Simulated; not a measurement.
GeSi built on the wurtzite prototype, relaxed with r2SCAN, was run under altered settings. All numbers are computed, without spin polarisation but where a row says otherwise.

```xyz
4
Lattice="3.9064 0.0000 0.0000 -1.9532 3.3831 0.0000 0.0000 0.0000 6.4478" Properties=species:S:1:pos:R:3 pbc="T T T"
Ge    0.0000    2.2554    0.0026
Ge    1.9532    1.1277    3.2265
Si    0.0000    2.2554    2.4154
Si    1.9532    1.1277    5.6393
```

The base run's other keys:
```yaml
kpoints:
  mp_grid: { grid: [6, 6, 2] }
hamiltonian:
  xc: hse06
scf:
  occupations: { method: fixed }
  n_extra_bands: 5
```

It takes 16 iterations with 1689 plane waves at 420 eV and 14 k points, and leaves a mean stress of +0.27 GPa. The gap over this mesh is 0.972 eV. It ran on 4 threads of Arm Neoverse N1 (shared host).

Outcomes, with energy and stress as changes against the base:
```csv
setting,outcome,ΔF (meV/atom),Δ mean stress (GPa),gap on the mesh (eV),iterations,wall time
"PBE hybrid, exx coeff 0.4, omega 0.1 1/Å",converged,–,-1.4,1.764,18,38 s
"PBE hybrid, exx coeff 0.3, omega 0.1 1/Å",converged,–,-0.6,1.414,17,37 s
"PBE hybrid, exx coeff -0.2, unscreened",refused,–,–,–,–,0.04 s
scf.occupations: gaussian 0.05,converged,0.0,0.0,0.972,16,33 s
```
A dash marks a value that wasn't obtained or can't be compared. Stress is positive in compression. The base took 34 s. The base's mesh is coarse for a hybrid, so its own values aren't converged.

- PBE hybrid, exx coeff 0.4, omega 0.1 1/Å. That is 40 % exact exchange, screened with ω = 0.1 1/Å, against HSE06's 25 % screened at 0.208 1/Å. The mean stress moves by -1.4 GPa and the gap on the mesh by +0.792 eV (to 1.764). Totals of different functionals aren't comparable. The program warns that on this mesh the truncation of the exchange isn't bounded, so part of the change can be an error of the mesh.
- PBE hybrid, exx coeff 0.3, omega 0.1 1/Å. That is 30 % exact exchange, screened with ω = 0.1 1/Å, against HSE06's 25 % screened at 0.208 1/Å. The mean stress moves by -0.6 GPa and the gap on the mesh by +0.441 eV (to 1.414). Totals of different functionals aren't comparable. The program warns that on this mesh the truncation of the exchange isn't bounded, so part of the change can be an error of the mesh.
- PBE hybrid, exx coeff -0.2, unscreened. The input is refused before any iteration. Error: invalid value for `hamiltonian.xc.exx.coeff`: must be finite and in (0, 1]; got -0.2

Within 1 meV an atom, 0.1 GPa and 0.005 eV of the base stay: scf.occupations: gaussian 0.05.

Spin-orbit coupling is left out.

The program warns that its thresholds are loose for a hybrid's stress.

The meshes of the hybrids are coarse, so their gaps aren't converged to the digits shown.
